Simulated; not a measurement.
Structure: a free-standing puckered monolayer of Bi, at its r2SCAN minimum. The sheet's in-plane cell has a = 5.118 Å, b = 4.520 Å (γ = 90.0°), and its outermost atoms lie 2.95 Å apart along the normal. Bi has 3 Bi at 2.99–3.06 Å.

The questions ask for values computed with an electronic-structure code on this geometry. Spin-unpolarised throughout. Whether this structure exists isn't addressed.

Given (6×6×1 mesh): r2SCAN gives a direct gap of 0.09 eV at Γ–X (0.80 of the way from Γ).

Task: How does the gap change from r2SCAN to LDA (6×6×1)?

Result: The LDA gap is direct at Γ–X (0.80 of the way from Γ): 0.28 eV. The gap differs by +0.19 eV from r2SCAN's.

Task: How does the gap change from r2SCAN to PBE (6×6×1)?

Result: With PBE the gap is 0.24 eV and direct, at Γ–X (0.80 of the way from Γ). The gap differs by +0.15 eV from r2SCAN's.

Task: How does the gap change from r2SCAN to HSE06 (4×4×1)?

Result: HSE06 gives a direct gap of 0.08 eV at Γ–X (0.80 of the way from Γ). The gap differs by -0.01 eV from r2SCAN's.

Spin-orbit coupling is left out; in compounds of Pb, Bi, Tl or Hg it can lower a gap by up to about 1 eV, split its edges or invert the bands.

Where an edge lies off the special points, it is a point of the mesh or the k point where a search put PBE's edge or least direct gap, reused for the other functionals, whose own edges may lie a little apart; PBE's own value is read along its path and can be a few hundredths of an eV high.

Gaps or overlaps of about a tenth of an eV are at the limit of these meshes: between the points read a gap can be smaller or closed.

The meshes of the hybrids are coarse, so their gaps aren't converged to the digits shown.
